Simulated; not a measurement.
**CoB₂Mo₂ single point**

Input file of the program:

```yaml
crystal:
  lattice:
    - [0.0, 0.0, 3.199482]
    - [3.556657, -2.288938, 1.599741]
    - [3.556657, 2.288938, -1.599741]
  atoms:
    - { symbol: Co, position: [0.0, 0.0, 0.0] }
    - { symbol: Mo, position: [0.5, 0.7, 0.7] }
    - { symbol: Mo, position: [0.5, 0.3, 0.3] }
    - { symbol: B, position: [0.8, 0.7, 0.3] }
    - { symbol: B, position: [0.2, 0.3, 0.7] }
  symmetry: { tolerance: 0.0003 }
kpoints:
  mp_grid: { grid: [8, 8, 8], shift: [0, 0, 0] }
  band_path:
    path:
      - [0.0, 0.0, 0.0]
      - [0.0, -0.5, -0.5]
      - [-0.39884546, -0.69942273, -0.30057727]
      - [-0.60115454, -0.30057727, 0.30057727]
      - [0.0, 0.0, 0.0]
      - [0.0, 0.3535438, -0.3535438]
      - [0.0, -0.3535438, -0.6464562]
      - [0.0, -0.5, -0.5]
      - [0.0, 0.0, 0.0]
      - [-0.5, -0.5, 0.0]
      - [-0.5, -0.25, -0.25]
    npoints: 14
magnetization:
  spin_polarized: false
scf:
  occupations: { method: methfessel_paxton, width: 0.0981 }
  lower_state_search: "off"
  max_iter: 200
hamiltonian:
  pseudopotentials: { kind: paw }
  xc: r2scan
basis:
  ecutwfc: 500
  fft_grid_basis: typed
output:
  forces: true
  stress: true
  eigenvalues: true
  bader: true
  populations: true
  elf: true
  write_potential: true
  volumetric_format: npy
  dos:
    e_range: [-12, 8]
    de: 0.05
    projected: { site_lists: { B: [B], Co: [Co], Mo: [Mo] } }
  write_density: true
checkpoint:
  read: saved_state
```

Launched with:

```sh
dft run input.yaml --threads 1 --pin off --max-ram 2560MiB --backend cpu --events-out ev --progress --plain --runs-dir out
```

The run starts from an earlier solution of this cell. 

Output (shortened):

```
SCF iter   1: F=—  Δρ=2.40e-3  dr2=7.18e-4  dr2_τ=8.00e-3
SCF iter   2: F=—  S|Δr|=    0.00e0  Δρ=2.05e-3  dr2=1.35e-3  dr2_τ=2.01e-4
SCF iter   3: F=—  S|Δr|=    0.00e0  Δρ=2.73e-3  dr2=2.83e-3  dr2_τ=9.78e-5
SCF iter   4: F=—  S|Δr|=    0.00e0  Δρ=2.99e-4  dr2=2.12e-5  dr2_τ=3.09e-6
SCF iter   5: F=—  S|Δr|=    0.00e0  Δρ=1.76e-4  dr2=1.02e-5  dr2_τ=7.95e-7
SCF iter   6: F=—  S|Δr|=    0.00e0  Δρ=4.27e-5  dr2=4.29e-7  dr2_τ=9.56e-8
SCF iter   7: F=—  S|Δr|=    0.00e0  Δρ=3.76e-5  dr2=5.23e-7  dr2_τ=7.47e-9
SCF iter   8: F=-15382.1156 eV  S|Δr|=    0.00e0  Δρ=1.17e-5  dr2=5.07e-8  dr2_τ=1.97e-9
Free energy (F): -15382.1156 eV
Harris-Foulkes:  -15382.1156 eV  (|F-HF|=4.10e-8)
Internal energy: -15382.1142 eV  (E = F + TS)
E sigma→0 (E₀):  -15382.1152 eV
Entropy (-TS):   -0.0014 eV (-0.276 meV/atom)
Fermi energy:    19.4997 eV
Step filling:    the computed levels leave a gap of 0.0084 eV = 0.1 smearing widths at the electron count; against every level under it full and every level over it empty, smearing changes F+E_penalty+E_count by -0.858 meV and its σ→0 estimate by -0.512 meV
--- Stress (GPa, compression-positive) ---
       -6.4043       0.0000       0.0000
        0.0000      -7.6235       0.0000
        0.0000       0.0000     -10.8261
  P = ⅓ Tr σ = -8.2846 GPa (-82.846 kbar)
--- Löwdin populations: 5 sites ---
  site symbol       q [e]
     0     Co     16.3602
     1     Mo     13.5658
     2     Mo     13.5658
     3      B      3.6278
     4      B      3.6278
  spilling = 0.0050 (of n_electrons = 51.0000)
```

Total energies depend on the potentials used, so only differences within one code and one set of settings carry meaning.

Origin: a known structure type with other elements, at an estimated volume, so it need not be a known compound. Caveats: no spin polarisation, so a magnetic state may lie lower; the k mesh is coarse if the cell is a metal.

The run behind this (5 atoms in its input) took 74 s of wall time on one thread (processor not recorded). The program was a development build.
